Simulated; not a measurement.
Computed with an electronic-structure code, DFT PBE, scalar-relativistic, plane waves, PAW. All cells share a 420 eV cutoff and Γ-centred k meshes spaced at most about 0.3 Å⁻¹ (about 0.25 or finer for metals, 2π included). Collinear spin in cells that started with moments and kept them past the coarse steps, no spin elsewhere.

Temperature and zero-point effects are left out.

Compare these two cells of Al4CoRu3, each relaxed at this level.

A. (no spin) Space group P4/mmm (No. 123), tetragonal, a = 4.199 Å, c = 5.953 Å. Around Al lie 2 Co at 2.56 Å, 6 Ru at 2.56–2.59 Å and 6 Al at 2.93–3.02 Å; Co is surrounded by 8 Al at 2.56 Å and 6 Ru at 2.97–2.98 Å; Ru on its first site has 8 Al at 2.59 Å, 4 Ru at 2.97 Å and 2 Co at 2.98 Å; around Ru on its second site lie 8 Al at 2.59 Å and 6 Ru at 2.97–2.98 Å; Ru on its third site is surrounded by 8 Al at 2.56 Å, 4 Co at 2.97 Å and 2 Ru at 2.98 Å.

B. (site moments under 0.1 μB) Space group Im-3m (No. 229), cubic, a = 5.946 Å. Al is surrounded by 2 Co at 2.57 Å, 6 Ru at 2.57 Å and 6 Al at 2.97 Å; Co is surrounded by 8 Al at 2.57 Å and 6 Ru at 2.97 Å; around Ru lie 8 Al at 2.57 Å, 2 Co at 2.97 Å and 4 Ru at 2.97 Å.

Task: Which would you expect to be lower, and how large is the difference?

Result: They are level within the accuracy (1 meV/atom apart, with A the lower in these runs). A has space group P4/mmm (No. 123), 13.1 Å³/atom and no gap on its mesh; B has space group Im-3m (No. 229), 13.1 Å³/atom and no gap. Both come from invented guesses.

For metals, differences of a few meV/atom aren't resolved. Trial moments died out on the coarse mesh in P4/mmm; another magnetic start might hold. With atoms moved at random, P4/mmm came back. Other cells relaxed within their symmetry can be saddle points.

Wall times with 8 atoms in the input, where recorded: PBE single point, 15 s; PBE cell relaxation (2 runs), 55 to 57 s each. They ran on one thread of Intel Xeon 6975P-C (Granite Rapids). Launch command: `dft run input.yaml --threads 1 --pin off --max-ram 2560MiB --backend cpu --events-out ev --progress --plain --runs-dir out`. The times give a sense of scale, and aren't a controlled comparison. The hosts were shared, and the program was a development build.
